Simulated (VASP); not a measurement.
A run of VASP 6.6.1 is set up as follows.

INCAR

```
PREC = Accurate
ENCUT = 520
EDIFF = 1E-6
ISMEAR = -1
SIGMA = 0.05
LREAL = F
LASPH = T
NELM = 100
ALGO = Normal
ISIF = 2
LWAVE = F
LCHARG = F
ISPIN = 2
MAGMOM = 1 1 1 1 1 0 0
LORBIT = 11
LMAXMIX = 4
GGA = CA
```

The input KPOINTS:

```
regular mesh
0
Gamma
  12 12 1
```

Contents of POSCAR:

```
Ni5C2
1.0
    2.4920000000      0.0000000000      0.0000000000
   -1.2460000000      2.1581353062      0.0000000000
    0.0000000000      0.0000000000     23.4860000000
Ni C
5 2
Direct
    0.0000000000      0.0000000000      0.2767606234
    0.3333333333      0.6666666667      0.3633654092
    0.6666666667      0.3333333333      0.4499701950
    0.0000000000      0.0000000000      0.5365749808
    0.3333333333      0.6666666667      0.6231797667
    0.3333333333      0.6666666667      0.7232393766
    0.6666666667      0.3333333333      0.7232393766
```

Potentials or basis: VASP PAW LDA potentials, release 64 (Ni, C).

Command:

```sh
$ cat potpaw_LDA.64/Ni/POTCAR potpaw_LDA.64/C/POTCAR > POTCAR
$ mpirun -np 1 vasp_std > vasp.out
```

What does it give for the net moment?

3.01 μB per cell.

What does it give for the site moments?

Ni +0.62, +0.65, +0.61, +0.54; C -0.01, +0.02 μB.

Predict the largest force.

0.728 eV/Å.

Forces in eV/Å, atoms in the order of the input:
```
Ni   0.000  0.000  0.728
Ni   0.000  0.000 -0.118
Ni   0.000  0.000  0.029
Ni   0.000  0.000  0.048
Ni   0.000  0.000 -0.195
C    0.000  0.000 -0.393
C    0.000  0.000 -0.099
```

Cost: the LDA single point behind this (7 atoms in its input) took 6.4 min (wall time) on one MPI rank of Intel Xeon Platinum 8488C (Sapphire Rapids). The host was shared with other jobs.
